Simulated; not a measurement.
Level of theory: DFT PBE, scalar-relativistic, plane waves, PAW. All cells share a 420 eV cutoff and Γ-centred k meshes spaced at most about 0.3 Å⁻¹ (about 0.25 or finer for metals, 2π included). No spin polarisation.

Temperature and zero-point effects are left out.

Two relaxed structures of In₅Sb:

A.

```cif
data_structure
_symmetry_space_group_name_H-M 'R32:H'
_symmetry_Int_Tables_number 155
_cell_length_a 5.8571
_cell_length_b 5.8571
_cell_length_c 16.9498
_cell_angle_alpha 90.000
_cell_angle_beta 90.000
_cell_angle_gamma 120.000
_cell_volume 503.57
loop_
_atom_site_label
_atom_site_type_symbol
_atom_site_symmetry_multiplicity
_atom_site_Wyckoff_symbol
_atom_site_fract_x
_atom_site_fract_y
_atom_site_fract_z
_atom_site_occupancy
In1 In 9 e 0.99732 0.66667 0.16667 1
In2 In 6 c 0.66667 0.33333 0.00162 1
Sb1 Sb 3 a 0.00000 0.00000 0.00000 1
```

B.

```cif
data_structure
_symmetry_space_group_name_H-M 'P-1'
_symmetry_Int_Tables_number 2
_cell_length_a 5.5647
_cell_length_b 5.9603
_cell_length_c 6.4605
_cell_angle_alpha 64.524
_cell_angle_beta 67.476
_cell_angle_gamma 62.998
_cell_volume 167.59
loop_
_atom_site_label
_atom_site_type_symbol
_atom_site_symmetry_multiplicity
_atom_site_Wyckoff_symbol
_atom_site_fract_x
_atom_site_fract_y
_atom_site_fract_z
_atom_site_occupancy
In1 In 1 b 0.00000 0.00000 0.50000 1
In2 In 2 i 0.32285 0.31676 0.53318 1
In3 In 2 i 0.66719 0.18895 0.97467 1
Sb1 Sb 1 c 0.00000 0.50000 0.00000 1
```

**Question.** Which form is favoured at zero pressure, and by what margin per atom?

**Answer.** B is lower, by 9 meV/atom. A has In and Sb ordered on hcp sites, space group R32 (No. 155), 28.0 Å³/atom and no gap on its mesh; B has space group P-1 (No. 2), 27.9 Å³/atom and no gap. Counting In atoms around Sb (those within 1.25 times the shortest such distance or 1.15 times the sum of covalent radii, 1.27 where that leaves under three; a plus sign parts nearer from farther groups; the shortest distance is added where it exceeds 1.18 times the sum of covalent radii), A has Sb 12 from 3.4 Å and B has Sb 10+2. In A, In on a site of symmetry 2 is surrounded by 10 In at 3.37–3.47 Å and 2 Sb at 3.43 Å; around In on a site of symmetry 3 lie 3 Sb at 3.38 Å and 9 In at 3.38–3.47 Å; Sb has 12 In at 3.38–3.43 Å. In B, In on a site of symmetry -1 has 6 In at 3.25–3.33 Å, 2 Sb at 3.32 Å, 2 In at 3.57 Å and 4 In at 3.98–4.17 Å; In on a site of symmetry 1 has 1 Sb at 3.23 Å, 11 In at 3.25–3.84 Å, 1 Sb at 4.00 Å and 1 Sb at 4.22 Å; around Sb lie 8 In at 3.23–3.32 Å, 2 In at 3.61 Å, 2 In at 4.00 Å and 2 In at 4.22 Å; 1 more site not described. Origin: A, invented; B, invented, then shaken at random and relaxed again.

For metals, differences of a few meV/atom aren't resolved. These runs have no spin–orbit coupling, which can matter for Sb. Cells relaxed within their symmetry can be saddle points.
